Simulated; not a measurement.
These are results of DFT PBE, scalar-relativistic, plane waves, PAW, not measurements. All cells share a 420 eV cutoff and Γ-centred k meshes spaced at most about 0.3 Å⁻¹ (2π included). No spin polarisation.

All energies are static (0 K, no zero-point motion).

Compare these two cells of Cd3HgSe4, each relaxed at this level.

A.

Space group P-43m (No. 215). a = 6.212 Å, b = 6.212 Å, c = 6.212 Å, α = 90.00°, β = 90.00°, γ = 90.00°
| atom | site | symmetry | x | y | z |
| --- | --- | --- | --- | --- | --- |
| Cd | 3d | -42.m | 0.5000 | 0.0000 | 0.0000 |
| Hg | 1b | -43m | 0.5000 | 0.5000 | 0.5000 |
| Se | 4e | .3m | 0.7518 | 0.2482 | 0.7518 |

B.

Space group P-4m2 (No. 115). a = 4.398 Å, b = 4.398 Å, c = 12.393 Å, α = 90.00°, β = 90.00°, γ = 90.00°
```json
{"atom": "Cd", "site": "2e", "symmetry": "2mm.", "x": "0.0000", "y": "0.0000", "z": "0.7486"}
{"atom": "Cd", "site": "1c", "symmetry": "-4m2", "x": "0.5000", "y": "0.5000", "z": "0.5000"}
{"atom": "Hg", "site": "1b", "symmetry": "-4m2", "x": "0.5000", "y": "0.5000", "z": "0.0000"}
{"atom": "Se", "site": "2g", "symmetry": "2mm.", "x": "0.5000", "y": "0.0000", "z": "0.8726"}
{"atom": "Se", "site": "2g", "symmetry": "2mm.", "x": "0.5000", "y": "0.0000", "z": "0.3757"}
```

Question: Which arrangement of the elements on these sites is preferred, and by what margin?

Answer: They are level within the accuracy (under 1 meV/atom apart). The two share one framework of sites and differ in which element sits where. A has Cd and Hg ordered on zinc blende sites, space group P-43m (No. 215), 30.0 Å³/atom and a gap of 0.10 eV on its mesh; B has Cd and Hg ordered on zinc blende sites, space group P-4m2 (No. 115), 30.0 Å³/atom and a gap of 0.09 eV. Counting Se atoms around Cd and Hg (those within 1.25 times the shortest such distance or 1.15 times the sum of covalent radii, 1.27 where that leaves under three), A and B both have Cd 4, Hg 4. Both come from invented guesses.

These runs have no spin–orbit coupling, which can matter for Hg. Kohn–Sham gaps at this level usually fall short of measured ones. The missing spin–orbit coupling can work the other way here. Cells relaxed within their symmetry can be saddle points.
